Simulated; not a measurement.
Theory: DFT PBE, scalar-relativistic, plane waves, PAW. Cutoff 420 eV, Γ-centred meshes of about 0.25 Å⁻¹ or finer for metals and 0.3 Å⁻¹ for insulators (2π included), Gaussian smearing. No spin polarisation.

All energies are static (0 K, no zero-point motion).

Two relaxed structures of Nb₃Te₂Mo:

A.

```cif
data_structure
_symmetry_space_group_name_H-M 'P4mm'
_symmetry_Int_Tables_number 99
_cell_length_a 3.4281
_cell_length_b 3.4281
_cell_length_c 11.3396
_cell_angle_alpha 90.000
_cell_angle_beta 90.000
_cell_angle_gamma 90.000
_cell_volume 133.26
loop_
_atom_site_label
_atom_site_type_symbol
_atom_site_symmetry_multiplicity
_atom_site_Wyckoff_symbol
_atom_site_fract_x
_atom_site_fract_y
_atom_site_fract_z
_atom_site_occupancy
Nb1 Nb 1 a 0.00000 0.00000 0.58502 1
Nb2 Nb 1 b 0.50000 0.50000 0.18182 1
Nb3 Nb 1 a 0.00000 0.00000 0.31913 1
Te1 Te 1 a 0.00000 0.00000 0.04527 1
Te2 Te 1 b 0.50000 0.50000 0.72489 1
Mo1 Mo 1 b 0.50000 0.50000 0.45386 1
```

B.

```cif
data_structure
_symmetry_space_group_name_H-M 'Immm'
_symmetry_Int_Tables_number 71
_cell_length_a 3.4694
_cell_length_b 4.5814
_cell_length_c 14.5625
_cell_angle_alpha 90.000
_cell_angle_beta 90.000
_cell_angle_gamma 90.000
_cell_volume 231.46
loop_
_atom_site_label
_atom_site_type_symbol
_atom_site_symmetry_multiplicity
_atom_site_Wyckoff_symbol
_atom_site_fract_x
_atom_site_fract_y
_atom_site_fract_z
_atom_site_occupancy
Nb1 Nb 4 i 0.00000 0.00000 0.66548 1
Nb2 Nb 2 d 0.00000 0.50000 0.00000 1
Te1 Te 4 i 0.00000 0.00000 0.85496 1
Mo1 Mo 2 b 0.50000 0.00000 0.00000 1
```

Problem. Which form is favoured at zero pressure, and by what margin per atom?

Solution. A is lower, by 275 meV/atom. A has space group P4mm (No. 99), 22.2 Å³/atom and no gap on its mesh; B has space group Immm (No. 71), 19.3 Å³/atom and no gap. Counting Te atoms around Mo and Nb (those within 1.25 times the shortest such distance or 1.15 times the sum of covalent radii; a slash parts the counts of unlike sites), A has Nb 1/4, Mo 1 and B has Nb 4/5, Mo 4. In A, Nb on its first site is surrounded by 4 Mo at 2.84 Å, 4 Te at 2.90 Å, 1 Nb at 3.02 Å and 4 Nb at 3.43 Å; Te on its first site has 4 Nb at 2.88 Å, 1 Nb at 3.11 Å and 4 Te at 3.43 Å; Mo has 8 Nb at 2.84–2.87 Å, 1 Te at 3.07 Å, 1 Nb at 3.08 Å and 4 Mo at 3.43 Å; 3 more sites not described. In B, around Nb on a site of symmetry mm2 lie 5 Te at 2.76–2.89 Å, 2 Nb at 2.97 Å, 2 Mo at 3.32 Å and 2 Nb at 3.47 Å; Te is surrounded by 2 Mo at 2.73 Å, 5 Nb at 2.76–2.89 Å, 2 Nb at 3.12 Å and 2 Te at 3.47 Å; Mo has 4 Te at 2.73 Å, 4 Nb at 2.87 Å, 4 Nb at 3.32 Å and 2 Mo at 3.47 Å; 1 more site not described. Both come from trial cells of a structure search.

Weakly bound directions are ill-defined at this level, which has no dispersion term (P4mm), and this can change margins and order among such cells. These runs have no spin–orbit coupling, which can matter for Te. Trial moments fell under 0.15 μB along the way in P4mm and Immm; another start might hold them. With atoms moved at random, A came back. B had no clear such test and can be a saddle point.

Wall times, where recorded: PBE single point (2 runs, 6 atoms), 54 to 63 s each on one thread; PBE cell relaxation (2 runs, 6 atoms), 4.6 to 8 min each on one thread; PBE phonon run, 19 min on 3 threads. They ran on Arm Neoverse V2. Launch command of the longest: `dft run input.yaml --threads 3 --pin off --max-ram 7680MiB --backend cpu --events-out ev --progress --plain --runs-dir out`. The times give a sense of scale, and aren't a controlled comparison. The hosts were shared, so the times are rough. The program was a development build.
